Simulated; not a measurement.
Method: DFT PBE, scalar-relativistic, plane waves, PAW. All cells share a 420 eV cutoff and Γ-centred k meshes spaced at most about 0.3 Å⁻¹ (about 0.25 or finer for metals, 2π included). No spin polarisation in the final relaxations.

These are static total energies at zero pressure. All come from trial cells, and lower structures may exist.

Question: These unrelaxed guesses for BeS4 are each relaxed within their symmetry. Order them by the energy at which they end, lowest first.
A.

Space group Cmmm (No. 65). a = 7.309 Å, b = 7.675 Å, c = 3.282 Å, α = 90.00°, β = 90.00°, γ = 90.00°
| atom | site | symmetry | x | y | z |
| --- | --- | --- | --- | --- | --- |
| Be | 2a | mmm | 0.0000 | 0.0000 | 0.0000 |
| S | 4j | m2m | 0.5000 | 0.6894 | 0.5000 |
| S | 4g | 2mm | 0.2852 | 0.0000 | 0.0000 |

B.

Space group P4mm (No. 99). a = 4.830 Å, b = 4.830 Å, c = 6.737 Å, α = 90.00°, β = 90.00°, γ = 90.00°
| atom | site | symmetry | x | y | z |
| --- | --- | --- | --- | --- | --- |
| Be | 1b | 4mm | 0.5000 | 0.5000 | 0.2119 |
| S | 4d | ..m | 0.1961 | 0.1961 | 0.8278 |

C.

Space group C2/m (No. 12). a = 6.245 Å, b = 6.189 Å, c = 6.199 Å, α = 90.00°, β = 118.88°, γ = 90.00°
| atom | site | symmetry | x | y | z |
| --- | --- | --- | --- | --- | --- |
| Be | 2a | 2/m | 0.0000 | 0.0000 | 0.0000 |
| S | 4i | m | 0.9051 | 0.5000 | 0.7693 |
| S | 4h | 2 | 0.0000 | 0.7678 | 0.5000 |

D.

Space group I4/mmm (No. 139). a = 4.653 Å, b = 4.653 Å, c = 8.797 Å, α = 90.00°, β = 90.00°, γ = 90.00°
| atom | site | symmetry | x | y | z |
| --- | --- | --- | --- | --- | --- |
| Be | 2a | 4/mmm | 0.0000 | 0.0000 | 0.0000 |
| S | 4e | 4mm | 0.0000 | 0.0000 | 0.2450 |
| S | 4c | mmm. | 0.0000 | 0.5000 | 0.0000 |

Answer: A (ends in Cmmm, 0 meV/atom), C (ends in C2/m, 32 meV/atom), B (ends in P4/mmm, 92 meV/atom), D (ends in I4/mmm, 204 meV/atom). Even the lowest end lies +0.19 eV/atom against the elements.

No dispersion correction is applied, so the spacing and binding between layers, chains or molecules are poorly described (Cmmm, C2/m), and this can change margins and order among such cells. A magnetic state wasn't ruled out in cells without spin, among them Cmmm. Cells relaxed within their symmetry can be saddle points. Some candidate types were left out of the draw beforehand, so a known form may be missing.

Run times: 4 of the runs behind this (PBE cell relaxation; inputs of 5 atoms) took 46 s to 4.5 min of wall time each, on one thread of Intel Xeon Platinum 8488C (Sapphire Rapids). Launch command: `dft run input.yaml --threads 1 --pin off --max-ram 2560MiB --backend cpu --events-out ev --progress --plain --runs-dir out`. The hosts were shared, so the times are rough. The program was a development build.
